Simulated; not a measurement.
# SnGe2: competing structures

Computed with DFT PBE, scalar-relativistic, plane waves, PAW. Settings: cutoff 420 eV, Γ-centred meshes spaced at most about 0.3 Å⁻¹, and about 0.25 Å⁻¹ or finer for metals (2π included), Gaussian smearing. No spin polarisation.

The zero of energy is the elements' standard structures at the same level; no fitted shifts are applied. The references include grey tin.

These are static total energies at zero pressure. The comparison covers the computed candidates alone. The zero gap of P-3m1 at 28.0 Å³/atom, Imma, P-3m1 at 28.1 Å³/atom may come from the functional, which often closes small gaps.

Invented guesses were relaxed alike, and ends that match in structure were merged. ΔE counts from the first row. Coordination counts Ge atoms around Sn (those within 1.25 times the shortest such distance or 1.15 times the sum of covalent radii; a plus sign parts nearer from farther groups; the shortest distance is added where it is long for a bond). The ends were matched against large subsets of the Crystallography Open Database and the Materials Project, so a missing match doesn't prove that a structure is unreported.

| # | reached from | type and space group | atoms | Å³/atom | coordination | ΔE (meV/atom) | gap on mesh (eV) | in databases |
| --- | --- | --- | --- | --- | --- | --- | --- | --- |
| 1 | a cell proposed by chemical analogy | P-3m1 (No. 164) | 6 | 28.0 | Sn 3 | 0 | 0.00 | no match |
| 2 | a cell proposed by chemical analogy | Imma (No. 74) | 6 | 27.9 | Sn 2 | 10 | 0.00 | no match |
| 3 | a cell proposed by chemical analogy | P-3m1 (No. 164) | 6 | 28.1 | Sn 1 | 51 | 0.00 | no match |
| 4 | a cell proposed by chemical analogy | P-3m1 (No. 164) | 3 | 23.1 | Sn 6 | 118 | 0.00 | no match |
| 5 | random cell | I4_1/amd (No. 141) | 6 | 22.3 | Sn 4+2 | 135 | 0.00 | no match |
| 6 | random cell | R-3m (No. 166) | 3 | 22.3 | Sn 8 | 154 | 0.00 | no match |
| 7 | ThCu2 type (P6/mmm) | P6/mmm (No. 191) | 3 | 22.2 | Sn 12 from 3.3 Å | 208 | 0.00 | no match |
| 8 | random cell | fluorite, Fm-3m (No. 225) | 3 | 26.1 | Sn 8 | 322 | 0.00 | - |

The lowest: Space group P-3m1 (No. 164), trigonal, a = 4.292 Å, c = 10.534 Å. Around Sn lie 3 Ge at 2.65 Å and 1 Sn at 2.87 Å; Ge on its first site is surrounded by 1 Ge at 2.50 Å and 3 Sn at 2.65 Å; Ge on its second site is surrounded by 4 Ge at 2.50–2.59 Å. Its energy over the elements is +0.04 eV/atom. A positive value: parting into the elements would lower its energy. An observed structure of this formula, if there is one, may be missing.

Space group P-3m1 (No. 164). a = 4.292 Å, b = 4.292 Å, c = 10.534 Å, α = 90.00°, β = 90.00°, γ = 120.00°
```
atom  site  symmetry       x       y       z
  Sn    2c       3m.  0.0000  0.0000  0.8636
  Ge    2d       3m.  0.3333  0.6667  0.7734
  Ge    2d       3m.  0.3333  0.6667  0.5363
```

The second: Space group Imma (No. 74), orthorhombic, a = 4.259 Å, b = 12.891 Å, c = 6.092 Å. Sn is surrounded by 2 Ge at 2.69 Å and 2 Sn at 2.81 Å; Ge is surrounded by 3 Ge at 2.51–2.55 Å and 1 Sn at 2.69 Å. Counting Ge atoms around Sn, the first has Sn 3 and the second has Sn 2. Cells relaxed within their symmetry can be saddle points. Some candidate types were left out of the draw beforehand, so a known form may be missing.
